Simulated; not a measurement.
All numbers below come from DFT PBE, scalar-relativistic, plane waves, PAW. All cells share a 420 eV cutoff and Γ-centred k meshes spaced at most about 0.3 Å⁻¹ (about 0.25 or finer for metals, 2π included). Collinear spin in cells that started with moments and kept them past the coarse steps, no spin elsewhere.

Each of these unrelaxed guesses is relaxed in cell and atoms within its symmetry. A guess keeps its type if space group and coordination stay and the shape of the cell changes little (axis ratios within about 15 %, angles within 6°); the volume may change.

1. TiSn2O6 (collinear spin from parallel moments)

```cif
data_structure
_symmetry_space_group_name_H-M 'Cm'
_symmetry_Int_Tables_number 8
_cell_length_a 15.3133
_cell_length_b 3.2066
_cell_length_c 5.0856
_cell_angle_alpha 90.000
_cell_angle_beta 91.960
_cell_angle_gamma 90.000
_cell_volume 249.57
loop_
_atom_site_label
_atom_site_type_symbol
_atom_site_symmetry_multiplicity
_atom_site_Wyckoff_symbol
_atom_site_fract_x
_atom_site_fract_y
_atom_site_fract_z
_atom_site_occupancy
Ti1 Ti 2 a 0.34230 0.00000 0.97989 1
Sn1 Sn 2 a 0.15770 0.50000 0.02011 1
Sn2 Sn 2 a 0.00000 0.00000 0.50000 1
O1 O 2 a 0.43647 0.00000 0.68507 1
O2 O 2 a 0.27481 0.50000 0.79736 1
O3 O 2 a 0.09764 0.00000 0.80853 1
O4 O 2 a 0.40236 0.50000 0.19147 1
O5 O 2 a 0.22519 0.00000 0.20264 1
O6 O 2 a 0.06353 0.50000 0.31493 1
```

2. ZrBrF2

```cif
data_structure
_symmetry_space_group_name_H-M 'P-6m2'
_symmetry_Int_Tables_number 187
_cell_length_a 3.0993
_cell_length_b 3.0993
_cell_length_c 8.4110
_cell_angle_alpha 90.000
_cell_angle_beta 90.000
_cell_angle_gamma 120.000
_cell_volume 69.97
loop_
_atom_site_label
_atom_site_type_symbol
_atom_site_symmetry_multiplicity
_atom_site_Wyckoff_symbol
_atom_site_fract_x
_atom_site_fract_y
_atom_site_fract_z
_atom_site_occupancy
Zr1 Zr 1 e 0.66667 0.33333 0.00000 1
Br1 Br 1 b 0.00000 0.00000 0.50000 1
F1 F 2 i 0.66667 0.33333 0.32474 1
```

3. PtRhC4N4 (collinear spin from parallel moments)

```cif
data_structure
_symmetry_space_group_name_H-M 'P-43m'
_symmetry_Int_Tables_number 215
_cell_length_a 5.8826
_cell_length_b 5.8826
_cell_length_c 5.8826
_cell_angle_alpha 90.000
_cell_angle_beta 90.000
_cell_angle_gamma 90.000
_cell_volume 203.57
loop_
_atom_site_label
_atom_site_type_symbol
_atom_site_symmetry_multiplicity
_atom_site_Wyckoff_symbol
_atom_site_fract_x
_atom_site_fract_y
_atom_site_fract_z
_atom_site_occupancy
Rh1 Rh 1 b 0.50000 0.50000 0.50000 1
Pt1 Pt 1 a 0.00000 0.00000 0.00000 1
C1 C 4 e 0.18814 0.18814 0.18814 1
N1 N 4 e 0.30297 0.30297 0.30297 1
```

**Question.** Which keep their type?

**Answer.** Guesses 1 and 3 keep their type.

| guess | kept | start group | end group | V start (Å³/atom) | V end | b/a and c/a, end over start | nearest neighbours start | nearest neighbours end |
| --- | --- | --- | --- | --- | --- | --- | --- | --- |
| 1 | yes | Cm | Cm | 13.9 | 12.8 | 1.01, 1.00 | O 3, Sn 6, Ti 6 | O 3, Sn 6, Ti 6 |
| 2 | no | P-6m2 | P-6m2 | 17.5 | 25.4 | 1.00, 1.26 | Br 6, F 3, Zr 8 | Br 6, F 1, Zr 2 |
| 3 | yes | P-43m | P-43m | 20.4 | 20.9 | 1.00, 1.00 | C 1, N 1, Pt 4, Rh 4 | C 1, N 1, Pt 4, Rh 4 |

Neighbours count within 15 % of an atom's shortest distance; end groups are read at 0.02 Å (0.05 Å in metals).

Weakly bound directions are ill-defined at this level, which has no dispersion term (ZrBrF2 P-6m2). Spin–orbit coupling, which can matter for Pt, is left out. In ZrBrF2 P-6m2 an odd number of electrons in the primitive cell allows no gap without spin; a larger cell or a magnetic state could open one. The magnetic state reached may not be the lowest. Cells relaxed within their symmetry can be saddle points.

Timing: 3 of the runs behind this (PBE cell relaxation; inputs of 4 to 10 atoms) needed 1.7 to 11 min of wall time each, on 1 to 4 threads of various Arm Neoverse and Intel Xeon processors. Launch command of the longest: `dft run input.yaml --threads 1 --pin off --max-ram 2560MiB --backend cpu --events-out ev --progress --plain --runs-dir out`. The hosts were shared, so the times are rough. The program was a development build.
